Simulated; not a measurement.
Method: DFT PBE, scalar-relativistic, plane waves, PAW, and for the lanthanide a 4f-in-core norm-conserving potential. Settings: cutoff 660 eV, Γ-centred meshes spaced at most about 0.3 Å⁻¹, and about 0.25 Å⁻¹ or finer for metals (2π included), Gaussian smearing. No spin polarisation in the final relaxations.

All energies are static (0 K, no zero-point motion).

Compare these two cells of NdH₃, each relaxed at this level.

1.

```yaml
crystal:
  lattice:
    - [0.00000, 2.71053, 2.71053]
    - [2.71053, 0.00000, 2.71053]
    - [2.71053, 2.71053, 0.00000]
  atoms:
    - { symbol: Nd, position: [0.50000, 0.50000, 0.50000] }
    - { symbol: H, position: [0.75000, 0.75000, 0.75000] }
    - { symbol: H, position: [0.25000, 0.25000, 0.25000] }
    - { symbol: H, position: [0.00000, 0.00000, 0.00000] }
```

2.

```yaml
crystal:
  lattice:
    - [3.46420, 0.00000, 0.00000]
    - [0.00000, 3.46420, 0.00000]
    - [0.00000, 0.00000, 3.46420]
  atoms:
    - { symbol: Nd, position: [0.00000, 0.00000, 0.00000] }
    - { symbol: H, position: [0.50000, 0.50000, 0.00000] }
    - { symbol: H, position: [0.50000, 0.00000, 0.50000] }
    - { symbol: H, position: [0.00000, 0.50000, 0.50000] }
```

Problem. Which would you expect to be lower, and how large is the difference?

Solution. Cell 1 is lower, by 149 meV/atom. Cell 1 has the BiF3 (D0_3) type, space group Fm-3m (No. 225), 10.0 Å³/atom and no gap on its mesh; cell 2 has the Cu3Au (L1_2) type, space group Pm-3m (No. 221), 10.4 Å³/atom and a gap of 0.06 eV. Counting H atoms around Nd (those within 1.25 times the shortest such distance or 1.15 times the sum of covalent radii, 1.27 where that leaves under three; a plus sign parts nearer from farther groups), cell 1 has Nd 8+6 and cell 2 has Nd 12. The denser one is the lower, and pressure would at first widen the difference. In cell 1, around Nd lie 8 H at 2.35 Å and 6 H at 2.71 Å; H on a site of symmetry -43m is surrounded by 4 H at 2.35 Å, 4 Nd at 2.35 Å and 6 H at 2.71 Å; H on a site of symmetry m-3m is surrounded by 8 H at 2.35 Å and 6 Nd at 2.71 Å. In cell 2, Nd is surrounded by 12 H at 2.45 Å; H has 4 Nd at 2.45 Å and 8 H at 2.45 Å. Both come from invented guesses.

The zero gap of Fm-3m may come from the functional, which often closes small gaps. With hydrogen, zero-point motion can shift such differences by 10 meV/atom or more. Cells relaxed within their symmetry can be saddle points.

The lanthanide is trivalent by construction, without f bands, f moments or other valences.

Run times: of two of the runs behind this (PBE cell relaxation; inputs of 4 atoms), the shorter needed 23 s of wall time and the longer 44 s, on one thread of Intel Xeon at 2.5 GHz (Skylake/Cascade Lake). Launch command: `dft run input.yaml --threads 1 --pin off --max-ram 2560MiB --backend cpu --events-out ev --progress --plain --runs-dir out`. The hosts were shared, so the times are rough. The program was a development build.
